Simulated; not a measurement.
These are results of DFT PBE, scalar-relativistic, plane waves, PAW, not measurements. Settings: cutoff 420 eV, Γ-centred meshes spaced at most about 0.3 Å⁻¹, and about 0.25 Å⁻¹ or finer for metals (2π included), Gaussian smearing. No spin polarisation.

These are static total energies at zero pressure.

Compare these two cells of LiSi2, each relaxed at this level.

A.

```
Li Si
1.0
     0.00000    3.57939    3.57939
     3.57939    0.00000    3.57939
     3.57939    3.57939    0.00000
Li Si
2 4
Direct
  0.25000 0.25000 0.25000
  0.00000 0.00000 0.00000
  0.12500 0.62500 0.62500
  0.62500 0.62500 0.12500
  0.62500 0.12500 0.62500
  0.62500 0.62500 0.62500
```

B.

```
Li Si
1.0
     5.50324    0.00000    0.00000
    -2.75162    4.76594    0.00000
     0.00000    0.00000    5.48867
Li Si
3 6
Cartesian
  1.1443 0.0000 3.6591
  -0.5721 0.9910 1.8296
  2.1795 3.7750 0.0000
  1.9541 1.1107 0.4846
  3.5643 1.1370 4.1438
  2.7364 2.5183 2.3142
  -0.0152 2.2476 5.0040
  -0.7975 3.6553 1.3449
  0.8127 3.6289 3.1745
```

Question: Which is lower in energy, and by how much?

Answer: A is lower, by 36 meV/atom. A has the cubic Laves (C15) type, space group Fd-3m (No. 227), 15.3 Å³/atom and no gap on its mesh; B has space group P3_221 (No. 154), 16.0 Å³/atom and no gap. Counting Si atoms around Li (those within 1.25 times the shortest such distance or 1.15 times the sum of covalent radii; a plus sign parts nearer from farther groups; the shortest distance is added where it is long for a bond), A has Li 12 from 3.0 Å and B has Li 6+4. A and B both hold Si–Si bonds in all directions. The denser one is the lower, and pressure would at first widen the difference. In A, Li has 12 Si at 2.97 Å and 4 Li at 3.10 Å; Si is surrounded by 6 Si at 2.53 Å and 6 Li at 2.97 Å. In B, Li is surrounded by 6 Si at 2.69–2.86 Å, 2 Li at 2.70 Å and 4 Si at 3.27–3.32 Å; Si has 4 Si at 2.38–2.47 Å and 3 Li at 2.69–2.86 Å. Both come from invented guesses. Shaken at random and relaxed again, A came back. The lowest form computed isn't among them: it has space group Cmcm (No. 63), 15.3 Å³/atom and lies 64 meV/atom below the best shown.

Cells without such a test can be saddle points. Some structure types and database cells were kept out of the candidates from the start, so a known form may be missing.
